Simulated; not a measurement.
LuBRh3: Rh vacancy

Computed with a plane-wave PAW code (scalar-relativistic, PAW set soft_2): PBEsol, no spin polarisation, 420 eV cutoff, k-mesh 4×4×4 shifted by half a step.

The relaxed host crystal (no gap at this level of theory):

```xyz
5
Lattice="4.1209 0.0000 0.0000 0.0000 4.1209 0.0000 0.0000 0.0000 4.1209" Properties=species:S:1:pos:R:3 pbc="T T T"
Lu    0.0000    0.0000    0.0000
Rh    0.0000    2.0605    2.0605
Rh    2.0605    0.0000    2.0605
Rh    2.0605    2.0605    0.0000
B     2.0605    2.0605    2.0605
```

Supercell of 20 atoms, rows of the matrix [[-1,1,1],[1,-1,1],[1,1,-1]] times the cell vectors; Rh vacancy at (0.000, 0.500, 0.500) in fractions of the cell above. Atoms are relaxed at the host's cell.

How does the lattice relax around the defect?

Distances from the empty Rh site (Å), by shell of the perfect crystal:

```
shell  perfect crystal  relaxed, charge 0
  2 B             2.06               1.83
```

| charge | gap of the cell on the mesh (eV) |
| --- | --- |
| 0 | 0.00 |

Formation energy of the neutral defect: 1.68 eV, taking atoms from and to the elements' standard states (no corrections for gases), so it belongs to those chemical potentials alone.

Relaxed cell at charge 0:

```
LuBRh3 V_Rh charge 0
1.0
    -4.1209    4.1209    4.1209
     4.1209   -4.1209    4.1209
     4.1209    4.1209   -4.1209
Lu Rh B
4 11 4
Direct
  0.0204 0.5102 0.5102
  0.5000 0.9898 0.5102
  0.5000 0.5102 0.9898
  0.9796 0.9898 0.9898
  0.0000 0.2500 0.7500
  0.0000 0.7500 0.2500
  0.5000 0.2500 0.2500
  0.7479 0.4890 0.7370
  0.2521 0.0110 0.7630
  0.2521 0.4890 0.2411
  0.7479 0.0110 0.2589
  0.7479 0.7370 0.4890
  0.2521 0.2411 0.4890
  0.2521 0.7630 0.0110
  0.7479 0.2589 0.0110
  0.5000 0.5274 0.5274
  0.0000 0.0000 0.5000
  0.0000 0.5000 0.0000
  0.5000 0.9726 0.9726
```

Caveats: small supercell, so energies and levels can be off by tenths of an eV; the atoms kept the symmetry of the start, so a distorted state could lie lower.

Wall-clock times, where recorded: PBEsol single point (20 atoms), 4.6 s; PBEsol cell relaxation (5 atoms), 8.4 s; PBEsol relaxation (19 atoms), 54 s. They ran on 8 threads of Arm Neoverse V1. Launch command: `dft run input.yaml --threads 8 --pin off --max-ram 14336MiB --backend cpu --events-out ev --progress --plain --runs-dir out`. This isn't a like-for-like benchmark. The machines were shared, so the times are rough. The program was a development build.
